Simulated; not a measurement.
Structure: In3PN2, ordered on the zincblende lattice (I-4m2) with 6 atoms a cell, at its r2SCAN minimum. Space group I-4m2 (No. 119), tetragonal; a = 3.774 Å, c = 15.627 Å in the conventional setting, 18.55 Å³ an atom. Around N lie 4 In at 2.20–2.22 Å; around In lie 4 N at 2.20 Å; around In lie 2 N at 2.22 Å and 2 P at 2.49 Å; around P lie 4 In at 2.49 Å.

The questions ask for values computed with an electronic-structure code on this geometry. Simulation only: non-magnetic, and no claim that this is the phase found in nature.

Given (10×10×10 mesh): With PBE the bands overlap by 0.02 eV (counted from 1, band 27 peaks at S and band 28 bottoms out at Γ–M (0.20 of the way from Γ)): no gap.

Task: Estimate the gap with PBE+SOC on 10×10×10.

Result: PBE+SOC gives no gap: the lowest nominally empty band dips 0.01 eV below the top of the last filled one (its bottom at Γ–M (0.20 of the way from Γ), the top at S), so the cell is a metal or semimetal at this level.

Task: How does the gap change from PBE to r2SCAN (10×10×10)?

Result: With r2SCAN the bands overlap by 0.03 eV (counted from 1, band 27 peaks at S and band 28 bottoms out at Γ–M (0.20 of the way from Γ)): no gap.

Task: What do these levels agree on?

Result: No level opens a gap, but no hybrid is among them, and semilocal functionals can close a real gap.

Only the levels marked +SOC include spin-orbit coupling.

Where an edge lies off the special points, it is a point of the mesh or the k point where a search put PBE's edge or least direct gap, reused for the other functionals, whose own edges may lie a little apart; PBE's own value is read along its path and can be a few hundredths of an eV high.

Cost: 5 timed runs behind this (inputs of 6 atoms) took 16 s to 1.7 min of wall time each (median 59 s), on 4 threads of Arm Neoverse V1. Among them: PBE band structure, 16 s; r2SCAN single point, 28 s; r2SCAN relaxation, 59 s; PBE relaxation, 78 s. Launch command: `dft run input.yaml --threads 4 --pin off --max-ram 6451MiB --backend cpu --events-out ev --progress --plain --runs-dir out`. Each time covers all that its run computed. The hosts were shared, so the times are rough. The program was a development build.
